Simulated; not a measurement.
Here is an unrelaxed guess for ScTiSe.

```yaml
crystal:
  lattice:
    - [4.10756, 0.00000, 0.00000]
    - [-2.05378, 3.55726, 0.00000]
    - [0.00000, 0.00000, 4.12695]
  atoms:
    - { symbol: Sc, position: [0.00000, 0.00000, 0.00000] }
    - { symbol: Ti, position: [0.33333, 0.66667, 0.50000] }
    - { symbol: Se, position: [0.66667, 0.33333, 0.50000] }
```

Theory: DFT PBE, scalar-relativistic, plane waves, PAW. Plane waves to 420 eV, a k mesh through Γ of 6×6×4 on the computed 3-atom cell and Gaussian smearing (0.10 eV); collinear spin from starting moments 0.0 1.0 0.0 μB.

Energies over the elements count from the elements' standard structures at the same level, with no fitted energy shifts.

Problem. Estimate its pressure, forces and energy as it stands.

Solution. The pressure is 4.7 GPa (the mean over three directions, positive in compression), the largest force is 0.00 eV/Å (symmetry fixes the atoms), and the energy is −0.34 eV/atom against the elements. The shortest distance is 2.37 Å.

Problem. How much does it gain on relaxing, and where does it end?

Solution. Relaxing gains about 0.14 eV/atom (the start's value is from the coarse mesh, so the gain is rough) in 14 ionic steps and ends at −0.48 eV/atom on the finer mesh. The symmetry stays P-6m2 (No. 187). The volume per atom shrinks by 3.1 %, from 20.1 to 19.5 Å³. The shortest distance goes from 2.37 Å (Ti–Se) to 2.52 Å (Ti–Se). The ratio c/a of the conventional cell changes by a factor of 0.81. Conventional cell: a = 4.363 Å, c = 3.545 Å. Sc is surrounded by 6 Ti at 3.08 Å, 6 Se at 3.08 Å and 2 Sc at 3.55 Å; Ti has 3 Se at 2.52 Å, 6 Sc at 3.08 Å and 2 Ti at 3.55 Å; around Se lie 3 Ti at 2.52 Å and 6 Sc at 3.08 Å.

The last run used a 12×12×14 mesh (in the run's order of axes) for its 3-atom cell and Gaussian smearing of 0.10 eV. An odd number of electrons in the primitive cell allows no gap without spin; a larger cell or a magnetic state could open one. The reference form of Se is held partly by dispersion forces, which this level lacks. The relaxation can't lower the symmetry of the start. A structure relaxed within its symmetry needn't be a true minimum. Another cell of ScTiSe relaxed alike, in P6_3mc, lies 251 meV/atom lower, so this cell isn't the stable form at this level.

Wall-clock times, where recorded: PBE single point (3 atoms), 25 s; PBE cell relaxation (4 runs, 3 to 6 atoms), 34 s to 4.3 min each. They ran on one thread of Intel Xeon at 2.5 GHz (Skylake/Cascade Lake). Launch command: `dft run input.yaml --threads 1 --pin off --max-ram 2560MiB --backend cpu --events-out ev --progress --plain --runs-dir out`. This isn't a like-for-like benchmark. The hosts were shared, so the times are rough. The program was a development build.
